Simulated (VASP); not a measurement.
Here is a VASP 6.6.1 calculation.

The input INCAR:

```
PREC = Accurate ; ENCUT = 520
EDIFF = 1E-6 ; ISMEAR = 0
SIGMA = 0.05 ; LREAL = F
LASPH = T ; NELM = 150
ALGO = Normal ; ISIF = 2
LWAVE = F ; LCHARG = T
ISPIN = 2 ; MAGMOM = 2 0
LORBIT = 11 ; NUPDOWN = 1
LMAXMIX = 4 ; LDAU = T
LDAUTYPE = 2 ; LDAUL = 2 -1
LDAUU = 6 0 ; LDAUJ = 0 0
LDAUPRINT = 1 ; GGA = PS
LELF = T ; LVHAR = T
```

File KPOINTS:

```
regular mesh
0
Gamma
  7 7 7
```

File POSCAR:

```
VO
1.0
    0.0000000000      2.3928091500      2.3928091500
    2.3928091500      0.0000000000      2.3928091500
    2.3928091500      2.3928091500      0.0000000000
V O
1 1
Direct
    0.0000000000      0.0000000000      0.0000000000
    0.2500000000      0.2500000000      0.2500000000
```

Potentials or basis: VASP PAW PBE potentials, release 64 (V_sv, O).

Launch:

```bash
$ cat potpaw_PBE.64/V_sv/POTCAR potpaw_PBE.64/O/POTCAR > POTCAR
$ mpirun -np 1 vasp_std > vasp.out
```

Problem. Predict the pressure.

Solution. -6.7 GPa.

Eigenvalues of the final occupation matrices:
| site | spin | trace | eigenvalues |
| --- | --- | --- | --- |
| site 1 d | 1 | 2.13 | 0.09 0.09 0.09 0.92 0.92 |
| site 1 d | 2 | 0.73 | 0.03 0.03 0.23 0.23 0.23 |

Caveat: the PAW data sets were made with another functional, which shifts forces and pressure a little; the total moment is fixed, so each spin has its own Fermi level. The state reached can hang on the start; a lower one may exist.

Time and hardware: the PBEsol+U single point behind this (2 atoms in its input) took 27 s of wall time on one MPI rank of Intel Xeon Platinum 8375C (Ice Lake). The host was shared with other jobs, which can slow a run.
